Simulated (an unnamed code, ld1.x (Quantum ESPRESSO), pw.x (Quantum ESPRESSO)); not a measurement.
From atom to crystal: RRKJ potential for hafnium

| Quantity | Value |
| --- | --- |
| Element | Hf (Z = 72) |
| Generator | ld1.x (Quantum ESPRESSO) 7.5 |
| Type | norm-conserving RRKJ (Kleinman–Bylander form) |
| Functional | PBE |
| Relativity | scalar-relativistic |
| Frozen core | [Xe] 4f14 |
| Valence charge | 4 |
| Reference configuration | 5d2 6s2 6p0 |
| Partial waves | 6p (bound, empty): rc 3.20 bohr; 5d (bound): rc 2.55 bohr; 6s (bound): rc 2.35 bohr |
| Local potential | the s channel |
| Core correction | a·sin(br)/r model core inside 2.10 bohr |

Atomic tests: cutoffs needed: 18 Ry and 30 Ry (the cutoffs (Ry, on a coarse ladder) from which the occupation-weighted sum of valence levels, in a spherical-Bessel basis at the reference potential, stays within 10 and 1 mRy of its value at 400 Ry); ghost test: no extra level below or beside the all-electron valence levels (p, d, s, f tested) (spherical-Bessel basis up to 400 Ry, 20 bohr box); largest excitation error: -261 meV (all-electron minus pseudo) for 5d1 6s0 6p0, out of 7 test configurations.

Crystal test: diamond Hf in pw.x 7.5, no spin, 8³ k-points, Fermi–Dirac smearing 0.01 Ry, cutoffs 50/200 Ry. The reference is all-electron LAPW (unnamed code) with the same functional, mesh and smearing; V0 and B0 come from Birch–Murnaghan fits to the pressures at five volumes. Errors are pseudo minus all-electron; Δ is the rms difference of the E(V) curves that follow from these fits, minima aligned, over ±6 % about the mean V0. Mesh and smearing are coarse, so the numbers serve the comparison and aren't converged zero-temperature values; the lattice is a test structure that the element need not adopt.

```json
{"V (Å³/atom)": "33.483", "P all-electron (GPa)": "1.58", "P pseudo (GPa)": "2.10"}
{"V (Å³/atom)": "34.364", "P all-electron (GPa)": "0.76", "P pseudo (GPa)": "1.24"}
{"V (Å³/atom)": "35.245", "P all-electron (GPa)": "0.00", "P pseudo (GPa)": "0.43"}
{"V (Å³/atom)": "36.126", "P all-electron (GPa)": "-0.71", "P pseudo (GPa)": "-0.32"}
{"V (Å³/atom)": "37.007", "P all-electron (GPa)": "-1.37", "P pseudo (GPa)": "-1.02"}
```

All-electron: a0 = 6.558 Å (V0 = 35.25 Å³/atom), B0 = 29.4 GPa.

Pseudopotential: mean pressure error (GPa): +0.43; a0 (Å): 6.588; a0 error (%): +0.46; B0 error (%): +3.6; Δ (meV/atom): 3.2. The largest radius (3.20 bohr) exceeds half the bond length (2.68 bohr), so the spheres overlap, which is one possible source of error among others.

**Question.** At the middle volume, how do free energy and pressure move when the wave cutoff is lowered (ecutrho kept at four times it)?

**Answer.**

| cutoff (Ry) | shift of F (meV/atom) | shift of P (GPa) |
| --- | --- | --- |
| 22 | +31.4 | -0.73 |
| 30 | +4.8 | -0.01 |
| 40 | +2.2 | -0.03 |

The run at the middle volume (29 k-points, 9 iterations) took about 11 s on one core of a shared host (Intel(R) Xeon(R) Platinum 8488C, 96 threads, 186 GiB, load 32).
